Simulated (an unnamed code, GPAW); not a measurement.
## A script for In₃GaP₄ (GLLB-SC)

These are simulated results from GPAW 26.7.0, not measurements. The cell was built from a prototype and was relaxed with r2SCAN in plane waves (unnamed code). It may be hypothetical. All runs are without spin polarisation.

Space group I-42m (No. 121), tetragonal; conventional cell a = 5.794 Å, c = 11.568 Å, 24.27 Å³ an atom. Ga is surrounded by 4 P at 2.38 Å; P is surrounded by 1 Ga at 2.38 Å and 3 In at 2.55–2.57 Å; In is surrounded by 4 P at 2.55 Å; In is surrounded by 4 P at 2.57 Å.

GLLB-SC is a model potential. Its fundamental gap is the Kohn-Sham gap plus a derivative discontinuity, which the script evaluates at the band edges among the listed k points. Its total energy isn't variational and serves nothing here.

Input script:

```python
import json
from ase import Atoms
from gpaw import GPAW, PW, FermiDirac

atoms = Atoms(['Ga', 'P', 'In', 'P', 'In', 'P', 'In', 'P'],
              cell=[[-2.89684919, 2.89684919, 5.78403357], [2.89684919, -2.89684919, 5.78403357], [2.89684919, 2.89684919, -5.78403357]],
              scaled_positions=[[0.0, 0.0, 0.0], [0.355885551, 0.355885551, 0.472653409], [0.75, 0.25, 0.5], [0.116767858, 0.644114449, 0.0], [0.5, 0.5, 0.0], [0.883232142, 0.883232142, 0.527346591], [0.25, 0.75, 0.5], [0.644114449, 0.116767858, 0.0]],
              pbc=True)
calc = GPAW(mode=PW(400), xc='GLLBSC', kpts={'size': (4, 4, 4), 'gamma': True},
            occupations=FermiDirac(0.02), maxiter=100, legacy_gpaw=True, txt='gpaw.txt')
atoms.calc = calc
res = {'energy': atoms.get_potential_energy(force_consistent=True)}
res['electrons'] = calc.get_number_of_electrons()
res['k'] = calc.get_ibz_k_points().tolist()
res['levels'] = [calc.get_eigenvalues(kpt=i).tolist() for i in range(len(res['k']))]
points = [[0.0, 0.0, 0.0], [0.0, 0.0, 0.5], [0.25, 0.25, 0.25], [0.0, 0.5, 0.0], [0.5, 0.5, -0.5], [0.312709, 0.687291, -0.312709], [-0.312709, 0.312709, 0.312709], [-0.125418, 0.125418, 0.5], [0.5, 0.5, -0.125418]]
bands = calc.fixed_density(kpts=points, symmetry='off', nbands=round(res['electrons']) // 2 + 6, convergence={'bands': -2}, txt='bands.txt')
res['points'] = [bands.get_eigenvalues(kpt=i).tolist() for i in range(len(points))]
homo, lumo = bands.get_homo_lumo()
potential = calc.hamiltonian.xc.response.calculate_discontinuity_potential(homo, lumo)
res['discontinuity'] = bands.hamiltonian.xc.response.calculate_discontinuity(potential)
json.dump(res, open('results.json', 'w'))
print('free energy (eV):', round(res['energy'], 5))
```

Command: `python run.py`.

The log gpaw.txt, trimmed of paths, versions and times, then the last line on the terminal. An iter line gives the energy in eV and the logarithms of the changes of orbitals (plane waves alone) and density (c: converged):

```
___ ___ ___ _ _ _
 |   |   |_  | | | |

 | | | | | . | | | |

 |__ |  _|___|_____|  26.7.0
 |___|_|

Input parameters:
  kpts: {gamma: True,
         size: (4, 4, 4)}
  maxiter: 100
  mode: {ecut: 400.0,
         name: pw}
  occupations: {fixmagmom: False,
                name: fermi-dirac,
                width: 0.02}
  xc: GLLBSC

System changes: positions, numbers, cell, pbc, initial_charges, initial_magmoms

Initialize ...

species:
  Ga:
    name:    Gallium
    Z:       31.0
    valence: 3
    core:    28
    charge:  0.0  # [|e|]
    compensation charges:
      type: gauss
      rc: 0.37  # [Å]
      lmax: 2
    cutoffs:
      filter: 2.06  # [Å]
      core: 4.02  # [Å]
    projectors
    | kind |    occ | energy [eV] | rcut [Å] |

    |------|--------|-------------|----------|

    |   4s |  2.000 |      -9.380 |    1.164 |

    |   4p |  1.000 |      -3.146 |    1.164 |

    |    s |        |      17.831 |    1.164 |

    |    p |        |      24.065 |    1.164 |

    |    d |        |       0.000 |    1.164 |

    Using partial waves for Ga as LCAO basis

  P:
    name:    Phosphorus
    Z:       15.0
    valence: 5
    core:    10
    charge:  0.0  # [|e|]
    compensation charges:
      type: gauss
      rc: 0.30  # [Å]
      lmax: 2
    cutoffs:
      filter: 1.69  # [Å]
      core: 1.81  # [Å]
    projectors
    | kind |    occ | energy [eV] | rcut [Å] |

    |------|--------|-------------|----------|

    |   3s |  2.000 |     -16.108 |    0.953 |

    |   3p |  3.000 |      -7.835 |    0.953 |

    |    s |        |      11.103 |    0.953 |

    |    p |        |      19.376 |    0.953 |

    |    d |        |       0.000 |    0.953 |

    Using partial waves for P as LCAO basis

  In:
    name:    Indium
    Z:       49.0
    valence: 13
    core:    36
    charge:  0.0  # [|e|]
    compensation charges:
      type: gauss
      rc: 0.36  # [Å]
      lmax: 2
    cutoffs:
      filter: 2.09  # [Å]
      core: 2.48  # [Å]
    projectors
    | kind |    occ | energy [eV] | rcut [Å] |

    |------|--------|-------------|----------|

    |   5s |  2.000 |      -8.515 |    1.185 |

    |   5p |  1.000 |      -2.998 |    1.244 |

    |   4d | 10.000 |     -19.723 |    1.148 |

    |    s |        |      18.697 |    1.185 |

    |    p |        |      24.213 |    1.244 |

    |    d |        |       7.489 |    1.148 |

    Using partial waves for In as LCAO basis

Reference energy: -569696.417955  # eV

Spin-paired calculation

Convergence criteria:
 Maximum [total energy] change in last 3 cyles: 0.0005 eV / valence electron
 Maximum integral of absolute [dens]ity change: 0.0001 electrons / valence electron
 Maximum integral of absolute [eigenst]ate change: 4e-08 eV^2 / valence electron
 Maximum number of scf [iter]ations: 100
 (Square brackets indicate name in SCF output, whereas a 'c' in
 the SCF output indicates the quantity has converged.)

Symmetries present (total): 8

  ( 1  0  0)  ( 1  0  0)  ( 0  1  0)  ( 0  1  0)  ( 0  0  1)  ( 0  0  1)
  ( 0  1  0)  ( 0  1  0)  ( 1  0  0)  ( 1  0  0)  (-1 -1 -1)  (-1 -1 -1)
  ( 0  0  1)  (-1 -1 -1)  ( 0  0  1)  (-1 -1 -1)  ( 1  0  0)  ( 0  1  0)

  (-1 -1 -1)  (-1 -1 -1)
  ( 0  0  1)  ( 0  0  1)
  ( 1  0  0)  ( 0  1  0)

64 k-points: 4 x 4 x 4 Monkhorst-Pack grid + [1/8,1/8,1/8]
13 k-points in the irreducible part of the Brillouin zone
       k-points in crystal coordinates                weights
   0:     0.00000000    0.00000000    0.00000000          1/64
   1:     0.25000000   -0.25000000    0.00000000          4/64
   2:     0.25000000   -0.25000000    0.25000000          4/64
   3:     0.25000000    0.00000000    0.00000000          8/64
   4:     0.25000000    0.25000000   -0.25000000          2/64
   5:     0.25000000    0.25000000    0.25000000          2/64
   6:     0.50000000    0.00000000    0.25000000          8/64
   7:     0.50000000    0.00000000    0.50000000          4/64
   8:     0.50000000    0.25000000    0.25000000         16/64
   9:     0.50000000    0.25000000    0.50000000          8/64
          ...
  12:     0.50000000    0.50000000    0.50000000          1/64

Wave functions: Plane wave expansion
  Cutoff energy: 400.000 eV
  Number of coefficients (min, max): 3508, 3550
  Pulay-stress correction: 0.000000 eV/Ang^3 (de/decut=0.000000)
  Using FFTW library
  ScaLapack parameters: grid=1x1, blocksize=None
  Wavefunction extrapolation:
    Improved wavefunction reuse through dual PAW basis

Occupation numbers: Fermi-Dirac:
  width: 0.0200  # eV

Eigensolver
   Davidson(niter=2)

Densities:
  Coarse grid: 35*35*35 grid
  Fine grid: 70*70*70 grid
  Total Charge: 0.000000

Density mixing:
  Method: separate
  Backend: msr1
  Linear mixing parameter: 0.05
  old densities: 10
  Width of damping distribution: 1.1
  Damping of long wavelength oscillations: 20

Hamiltonian:
  XC and Coulomb potentials evaluated on a 70*70*70 grid
  Using the GLLBSC Exchange-Correlation functional
  External potential:
    NoExternalPotential

XC parameters: GLLBSC functional being used consists of
  -----------------------------------------------------------------------
  | Weight | Module     | Description                                   |

  -----------------------------------------------------------------------
  |  1.000 | SCREENING  | GGA_X_PBE_SOL with 2 nearest neighbor stencil |

  |  1.000 | RESPONSE   | eps=0.0500 eV                                 |

  |  1.000 | XC         | GGA_C_PBE_SOL with 2 nearest neighbor stencil |

  -----------------------------------------------------------------------

Total number of cores used: 1

Number of atoms: 8
Number of atomic orbitals: 47
Number of bands in calculation: 42
Number of valence electrons: 62
Bands to converge: occupied

... initialized

Initializing position-dependent things.

Density initialized from atomic densities
Creating initial wave functions:
  42 bands from LCAO basis set
Positions:
   0 Ga     0.000000    0.000000    0.000000    ( 0.0000,  0.0000,  0.0000)
   1 P      1.369206    1.369206    1.383065    ( 0.0000,  0.0000,  0.0000)
   2 In     0.000000    2.896849    2.892017    ( 0.0000,  0.0000,  0.0000)
   3 P      1.527644   -1.527644    4.400969    ( 0.0000,  0.0000,  0.0000)
   4 In     0.000000    0.000000    5.784034    ( 0.0000,  0.0000,  0.0000)
   5 P      1.527644    1.527644    7.167098    ( 0.0000,  0.0000,  0.0000)
   6 In     2.896849    0.000000    2.892017    ( 0.0000,  0.0000,  0.0000)
   7 P     -1.527644    1.527644    4.400969    ( 0.0000,  0.0000,  0.0000)

Unit cell:
           periodic     x           y           z      points  spacing
  1. axis:    yes   -2.896849    2.896849    5.784034    35     0.1480
  2. axis:    yes    2.896849   -2.896849    5.784034    35     0.1480
  3. axis:    yes    2.896849    2.896849   -5.784034    35     0.1171

  Lengths:   7.087913   7.087913   7.087913
  Angles:  131.753269 131.753269  70.618992

Effective grid spacing dv^(1/3) = 0.1654

iter:   1   -41.652394
iter:   2   -40.047014   -1.23  -0.95
iter:   3   -38.102154   -1.68  -1.00
iter:   4   -37.509060   -1.77  -1.31
iter:   5   -37.404040   -2.56  -1.52
iter:   6   -37.238899   -3.48  -1.84
iter:   7   -37.205204   -3.67  -2.11
iter:   8   -37.170075   -3.43  -2.09
iter:   9   -37.169518   -4.83  -2.66
iter:  10   -37.151764c  -4.41  -2.78
iter:  11   -37.151639c  -5.97  -3.54
iter:  12   -37.150696c  -6.67  -3.92
iter:  13   -37.149940c  -7.69c -4.21c

Converged after 13 iterations.

Energy contributions relative to reference atoms: (reference = -569696.417955)

Kinetic:       +120.002532
Potential:     -108.449876
External:        +0.000000
XC:             -49.960844
Entropy (-ST):   -0.000000
Local:           +1.258248
SIC:             +0.000000
--------------------------
Free energy:    -37.149940
Extrapolated:   -37.149940

GLLBSC response reference energy: 4.02282 eV (from HOMO)

Showing only first 2 kpts
 Kpt  Band  Eigenvalues  Occupancy
  0    29      4.02316    2.00000
  0    30      4.02319    2.00000
  0    31      5.20071    0.00000
  0    32      6.04157    0.00000

  1    29      2.96412    2.00000
  1    30      3.79450    2.00000
  1    31      6.41088    0.00000
  1    32      6.80330    0.00000

Fermi level: 4.68726

Gap: 1.178 eV
Transition (v -> c):
  (s=0, k=0, n=30, [0.00, 0.00, 0.00]) -> (s=0, k=0, n=31, [0.00, 0.00, 0.00])
No difference between direct/indirect transitions

free energy (eV): -37.14994
```

The gap in the log is over the mesh alone; results.json adds the listed points. GLLB-SC gives a gap of 1.64 eV (1.178 eV Kohn-Sham over the listed points plus 0.467 eV discontinuity). On the same cell, plane-wave PBE (unnamed code, 6×6×6 k points and the special points) gives a gap of 0.80 eV and r2SCAN a gap of 1.25 eV; on shared hosts these took about 36 and 72 core-seconds on the 8-atom cell. Semilocal gaps usually lie below measured ones.

Spin-orbit coupling is left out.
